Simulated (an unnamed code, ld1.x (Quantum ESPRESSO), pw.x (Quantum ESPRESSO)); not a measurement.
**rhodium: does the TM potential hold in the solid?**

| Item | Value |
| --- | --- |
| Element | rhodium (Rh) |
| Generator | ld1.x (Quantum ESPRESSO) 7.5 |
| Type | norm-conserving Troullier–Martins (Kleinman–Bylander form) |
| Functional | PBE |
| Relativity | scalar-relativistic |
| Frozen core | [Kr] |
| Valence charge | 9 |
| Reference configuration | 4d8 5s1 5p0 |
| Partial waves | 5p (bound, empty): rc 2.80 bohr; 4d (bound): rc 1.20 bohr; 5s (bound): rc 2.75 bohr |
| Local potential | the s channel |
| Core correction | Bessel-smoothed model core, default radius (core density twice the valence density) |

Atomic tests: cutoffs needed: 70 Ry and 90 Ry (the cutoffs (Ry, on a coarse ladder) from which the occupation-weighted sum of valence levels, in a spherical-Bessel basis at the reference potential, stays within 10 and 1 mRy of its value at 400 Ry); ghost test: no extra level below or beside the all-electron valence levels (p, d, s, f tested) (spherical-Bessel basis up to 400 Ry, 20 bohr box); configuration tests: 1 of 7 tests not solved or not reliable.

Crystal test: fcc Rh in pw.x 7.5, no spin, 15³ k-points, Fermi–Dirac smearing 0.01 Ry, cutoffs 110/440 Ry. The reference is all-electron LAPW (unnamed code) with the same functional, mesh and smearing; V0 and B0 come from Birch–Murnaghan fits to the pressures at five volumes. Errors are pseudo minus all-electron; Δ is the rms difference of the E(V) curves that follow from these fits, minima aligned, over ±6 % about the mean V0. Mesh and smearing are coarse, so the numbers serve the comparison and aren't converged zero-temperature values; the lattice is a test structure that the element need not adopt.

All-electron: a0 = 3.834 Å (V0 = 14.09 Å³/atom), B0 = 252.3 GPa.

Q: How far does the potential miss the all-electron equation of state?

A: mean pressure error (GPa): +13.48; a0 (Å): 3.898; a0 error (%): +1.67; B0 error (%): -5.9; Δ (meV/atom): 38.6. The largest radius (2.80 bohr) exceeds half the bond length (2.56 bohr), so the spheres overlap, which is one possible source of error among others. This is a poor potential for the solid. Atomic configuration tests: 1 of 7 tests not solved or not reliable.

```json
{"V (Å³/atom)": "13.416", "P all-electron (GPa)": "13.98", "P pseudo (GPa)": "30.36"}
{"V (Å³/atom)": "13.769", "P all-electron (GPa)": "6.11", "P pseudo (GPa)": "20.85"}
{"V (Å³/atom)": "14.122", "P all-electron (GPa)": "-0.63", "P pseudo (GPa)": "12.67"}
{"V (Å³/atom)": "14.475", "P all-electron (GPa)": "-6.40", "P pseudo (GPa)": "5.64"}
{"V (Å³/atom)": "14.828", "P all-electron (GPa)": "-11.32", "P pseudo (GPa)": "-0.40"}
```

Q: At the middle volume, how do free energy and pressure move when the wave cutoff is lowered (ecutrho kept at four times it)?

A:

| cutoff (Ry) | shift of F (meV/atom) | shift of P (GPa) |
| --- | --- | --- |
| 50 | +1047.0 | -55.63 |
| 66 | +99.2 | -7.60 |
| 88 | +1.9 | -0.28 |

The run at the middle volume (120 k-points, 6 iterations) took about 25 s on one core of a shared host (Neoverse-V1, 32 threads, 247 GiB, load 24).
